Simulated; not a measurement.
Level of theory: DFT PBE, scalar-relativistic, plane waves, PAW. Cutoff 420 eV, Γ-centred meshes of about 0.25 Å⁻¹ or finer for metals and 0.3 Å⁻¹ for insulators (2π included), Gaussian smearing. No spin polarisation.

Temperature and zero-point effects are left out.

Compare these two cells of Ta2Al5, each relaxed at this level.

A.

```
Ta Al
1.0
     9.34211    0.00000    0.00000
     0.00000    9.34211    0.00000
     0.00000    0.00000    2.83660
Ta Al
4 10
Direct
  0.68082 0.81918 0.50000
  0.31918 0.18082 0.50000
  0.81918 0.31918 0.50000
  0.18082 0.68082 0.50000
  0.50000 0.00000 0.00000
  0.94044 0.79200 0.00000
  0.05956 0.20800 0.00000
  0.29201 0.44044 0.00000
  0.70800 0.55956 0.00000
  0.00000 0.50000 0.00000
  0.20800 0.94044 0.00000
  0.79200 0.05956 0.00000
  0.44044 0.70800 0.00000
  0.55956 0.29201 0.00000
```

B.

```
Ta Al
1.0
     3.59432   -5.90140    0.00000
     3.59432    5.90140    0.00000
     0.00000    0.00000    2.86016
Ta Al
2 5
Direct
  0.71116 0.28884 0.50000
  0.28884 0.71116 0.50000
  0.30342 0.06842 0.00000
  0.69658 0.93158 0.00000
  0.93158 0.69658 0.00000
  0.06842 0.30342 0.00000
  0.50000 0.50000 0.00000
```

Task: Which would you expect to be lower, and how large is the difference?

Result: A is lower, by 51 meV/atom. A has space group P4/mbm (No. 127), 17.7 Å³/atom and no gap on its mesh; B has space group Cmmm (No. 65), 17.3 Å³/atom and no gap. Counting all near atoms (those within 1.25 times the shortest distance at each site; a plus sign parts nearer from farther groups; a slash parts the counts of unlike sites), A has Ta 12, Al 10 and B has Ta 12, Al 10/9+1. Both come from trial cells of a structure search, whose lowest cell (C2/m, 16.3 Å³/atom) lies 29 meV/atom below the lower of the two.

These runs have no spin–orbit coupling, which can matter for Ta. With atoms moved at random, B (by 33 meV/atom) fell into a lower structure. A had no clear such test and can be a saddle point. Some candidate types were left out of the draw beforehand, so a known form may be missing.

Time and hardware: 3 of the runs behind this (PBE cell relaxation; inputs of 7 to 14 atoms) took 96 s to 2.5 min of wall time each, on one thread of Intel Xeon Platinum 8259CL (Skylake/Cascade Lake). Launch command: `dft run input.yaml --threads 1 --pin off --max-ram 2560MiB --backend cpu --events-out ev --progress --plain --runs-dir out`. The hosts were shared, so the times are rough. The program was a development build.
